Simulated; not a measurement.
An input:

```yaml
crystal:
  lattice:
    - [4.9762445126, 0.0, 0.0]
    - [-2.4881222563, 4.3095541634, 0.0]
    - [0.0, 0.0, 3.107140129]
  atoms:
    - { symbol: Zr, position: [1.0, 0.0, 1.0] }
    - { symbol: Zr, position: [0.3333333333, 0.6666666667, 0.5] }
    - { symbol: Zr, position: [0.6666666667, 0.3333333333, 0.5] }
hamiltonian:
  xc: pbesol
  pseudopotentials:
    kind: paw
    paw:
      Zr: "pseudopotentials/Zr.paw"
basis:
  ecutwfc: 420
  fft_grid_basis: typed
kpoints:
  mp_grid: { grid: [10, 10, 13], shift: [0, 0, 0] }
magnetization:
  spin_polarized: false
scf:
  occupations: { method: fermi_dirac, width: 0.1 }
output:
  write_density: true
  write_potential: true
  elf: true
  volumetric_format: npy
```

Output

```
Warning: the record states the generating functional pbe (its physics header spells it `PBE`), which answers neither for hamiltonian.xc's functional nor for the pbesol family's — results may be inconsistent (PPs are generated against a specific XC)
Engine: dft, aarch64-unknown-linux-gnu
Pseudopotentials: kind: paw
Pseudopotential: Zr, paw, valence charge 12, recommended cutoff 420 eV (normal) 
Functional definition: PBEsol
  exchange = pbesol_x
  correlation = pbesol_c
Crystal: 3 atoms, lattice volume = 66.634 Å³
Basis set: ecut = 420 eV, 1325 PW (Γ)
Bands: 22, of which v1, the nominal top of the filled ones, is band 18 counted from 1 (17 counted from 0)
Symmetry: 24 space group operations
Space group: P6/mmm (ITA 191), of the structure as read, at distance tolerance 4.1e-5 Å
k-points: 98 of 1300
Non-local potential: Zr, projectors of the file, l = 0: 3, l = 1: 2, l = 2: 2, l = 3: 2
PAW form: soft (Blöchl's): semilocal exchange-correlation on the pseudo side does not see the compensation charge
PAW frozen core: Zr, regenerated for the run's functional, and the local potential with it (the file was generated under x = pbe(κ = 0.804, μ = 0.2195149727645171), c = pbe(β = 0.06672455060314922))
PAW one-centre angular grid: Zr, 590 points (default); XC on 64 Gauss nodes
Initial density: superposition of atomic densities (neutral atoms: chi_scale 0, normalization atom), corrected by the library's trained network
Initial wavefunctions: pseudopotential atomic-orbital guess
Functional: x = pbesol(κ = 0.804, μ = 0.12345679012345678), c = pbesol(β = 0.046)
SCF iter   1: F=—  HF=-12386.006479 eV  |F-HF|=—  |Δ(HF+E_count)|=         —  Δρ=9.29e-3  dr2=1.56e-1  ethr=1.77e-3  ⟨swp⟩=4.1  Hψ=7743  notcnv=0
SCF iter   2: F=—  HF=-12385.994218 eV  |F-HF|=—  |Δ(HF+E_count)|=   1.23e-2  Δρ=6.57e-3  dr2=8.32e-2  ethr=4.34e-4  ⟨swp⟩=1.0  Hψ=2940  notcnv=0
SCF iter   3: F=—  HF=-12385.982177 eV  |F-HF|=—  |Δ(HF+E_count)|=   1.20e-2  Δρ=1.13e-3  dr2=7.48e-4  ethr=2.31e-4  ⟨swp⟩=2.0  Hψ=2848  notcnv=0
SCF iter   4: F=—  HF=-12385.982152 eV  |F-HF|=—  |Δ(HF+E_count)|=   2.56e-5  Δρ=3.02e-4  dr2=1.33e-4  ethr=2.08e-6  ⟨swp⟩=2.9  Hψ=4160  notcnv=0
SCF iter   5: F=—  HF=-12385.982132 eV  |F-HF|=—  |Δ(HF+E_count)|=   1.97e-5  Δρ=8.63e-5  dr2=4.74e-6  ethr=3.69e-7  ⟨swp⟩=2.0  Hψ=2689  notcnv=0
SCF iter   6: F=—  HF=-12385.982131 eV  |F-HF|=—  |Δ(HF+E_count)|=   4.72e-7  Δρ=2.28e-5  dr2=5.09e-7  ethr=1.32e-8  ⟨swp⟩=2.7  Hψ=3964  notcnv=0
SCF iter   7: F=-12385.982131 eV  HF=-12385.982131 eV  |F-HF|=8.03e-9  |Δ(HF+E_count)|=   4.82e-8  Δρ=5.58e-6  dr2=1.44e-8  ethr=2.78e-10  ⟨swp⟩=2.0  Hψ=4329  notcnv=0
the search or the solves at the SCF's close seem to have found levels that the self-consistency loop had missed (the run counts 3). By its estimate they hold 1.68e-9 electrons. The energies and the density leave them out; if the run goes on with those levels, later outputs use occupations computed again with them
SCF 1 converged in 7 iterations: F = -12385.982131 eV  dr2 = 1.44e-8
SCF converged after 7 iterations
Free energy (F): -12385.982131 eV
Harris-Foulkes:  -12385.982131 eV  (|F-HF|=8.03e-9)
Internal energy: -12385.885432 eV  (E = F + TS)
E sigma→0 (E₀):  -12385.933782 eV
Entropy (-TS):   -0.096700 eV (-32.233 meV/atom)
Fermi energy:    14.486019 eV
--- Per-component energies (eV) ---
  E_band       = -265.614530
  E_kinetic    = 1001.251089
  E_local      = -1828.250711  (includes V_loc(G=0)·N_el)
  E_nonlocal   = 247.370539
  E_hartree    = 565.758790
  E_xc         = -481.792456
  E_vxc        = -571.615301  (∫ρ·V_xc dr)
  E_paw        = -8701.075440  (= ΣΔE_a)
  E_vpaw       = -245.886813  (= ΣTr[D̂ρ^β])
  E_aug_tail   = 0.000070  (compensation charges beyond the density's cutoff)
  E_ewald      = -3189.644475
  E_core_change = 0.497161  (= ΣΔE_core)
  E_smearing   = -0.096700  (= −TS)
  E_closure    = -0.000000  (closes the sum)
  Σ components = -12385.982131   (vs F -12385.982131, Δ=0.00e0)
--- Band table (eV; the first three rows and the last of 98) ---
  k-point 0: bands = ["-34.1391", "-33.8922", "-33.6761", "-12.3858", "-12.3858", "-12.3306", "-12.3306", "-11.8460", "-11.5554", "-11.4400", "-11.4018", "-11.4018", "8.9237", "12.0244", "14.0290", "14.0290", "14.0766", "14.0766", "14.3179", "15.3541", "16.1797", "16.1797"]
  k-point 1: bands = ["-34.1338", "-33.8897", "-33.6724", "-12.3803", "-12.3803", "-12.3208", "-12.3208", "-11.8833", "-11.6019", "-11.4780", "-11.4039", "-11.4039", "9.0616", "12.1773", "13.8620", "13.8620", "13.9741", "13.9741", "14.5419", "15.5067", "16.1042", "16.1042"]
  k-point 2: bands = ["-34.1191", "-33.8829", "-33.6621", "-12.3652", "-12.3652", "-12.2931", "-12.2931", "-11.9848", "-11.7296", "-11.5821", "-11.4103", "-11.4103", "9.4555", "12.5912", "13.4403", "13.4403", "13.7020", "13.7020", "15.1990", "15.9655", "16.0438", "16.0438"]
  k-point 97: bands = ["-34.0435", "-33.7488", "-33.7181", "-12.6917", "-12.4197", "-12.3547", "-12.1290", "-11.9936", "-11.9509", "-11.9301", "-11.8015", "-11.3285", "11.4286", "12.6270", "13.1286", "13.3132", "13.4072", "13.5703", "14.6972", "15.2073", "15.5138", "15.7116"]
```

The run behind this (3 atoms in its input) took 4.8 s (wall time) on 2 threads of Arm Neoverse V1. The host was shared, so the time is rough. The program was a development build.
